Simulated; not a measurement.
17O NMR of the central transition in TlPH2O4

Cell: a COD entry, its atoms then relaxed with PBE in this cell.

Space group P2_1/c (No. 14); a = 6.5160, b = 4.5180, c = 14.3080 Å, β = 91.76°.

```
site  Wyckoff  site symmetry       x       y       z
  Tl       4e              1  0.2650  0.0100  0.1310
  H5       4e              1  0.7597  0.0232  0.1821
  H9       2d             -1  0.5000  0.5000  0.0000
 H11       2c             -1  0.0000  0.5000  0.0000
   P       4e              1  0.7587  0.4864  0.1212
 O17       4e              1  0.6602  0.7302  0.1793
 O21       4e              1  0.6074  0.3418  0.0484
 O25       4e              1  0.8336  0.2278  0.1897
 O29       4e              1  0.9513  0.6097  0.0726
```

One atom of each set is listed.

All values are calculated (DFT, r2SCAN, plane waves and PAW, scalar-relativistic, 500 eV cutoff, Γ-centred 3×5×2 k-points, Fermi–Dirac smearing 0.02 eV), not measured.

17O has I = 5/2 and Q = -25.58 mb (Pyykkö 2018); at 18.8 T its Larmor frequency is ν₀ = 108.6 MHz. Only the quadrupole interaction is simulated: positions count from each site's isotropic chemical shift, and J coupling is left out, as are shift anisotropy and dipolar coupling, which fast spinning averages.

**Question.** What does the 17O spectrum (fast magic-angle spinning) show for each site?

**Answer.** 

| site | first shell | C_Q (MHz) | η | P_Q (MHz) | δ_QIS (ppm) | breadth (kHz) |
| --- | --- | --- | --- | --- | --- | --- |
| O17 | 1 P at 1.53 Å; also 1 H at 1.47 Å, 2 Tl at 2.92–2.93 Å | -5.27 | 0.13 | 5.29 | -14.2 | 3.43 |
| O21 | 1 H at 1.20 Å, 1 P at 1.56 Å, angle 119°; also 2 Tl at 2.96–3.15 Å | -5.86 | 0.48 | 6.08 | -18.8 | 4.75 |
| O25 | 1 H at 1.05 Å, 1 P at 1.59 Å, angle 117°; also 2 Tl at 2.95–3.12 Å | -6.86 | 0.68 | 7.37 | -27.6 | 6.90 |
| O29 | 1 H at 1.20 Å, 1 P at 1.56 Å, angle 118°; also 1 Tl at 2.84 Å | -5.92 | 0.51 | 6.16 | -19.3 | 4.88 |

δ_QIS = −(ν_Q²/30ν₀²)[I(I+1) − 3/4](1 + η²/3) × 10⁶ ppm with ν_Q = 3|C_Q|/[2I(2I−1)]; it falls as 1/B₀² in ppm, and the breadth as 1/B₀ in kHz.

At O17 V_zz points along its bond to P (within 6°). At O25 V_zz runs parallel to the line that joins its two neighbours (within 6°).

The largest force is 0.6 eV/Å, so the atoms aren't at the calculated equilibrium and relaxing them would move these values.

The run behind this (32 atoms in its input) needed 62 s of wall time on one thread of Intel Xeon 6975P-C (Granite Rapids). Command: `dft run input.yaml --threads 1 --pin off --max-ram 3072MiB --backend cpu --events-out ev --progress --plain --runs-dir out`. The host was shared, so the time is rough. The program was a development build.
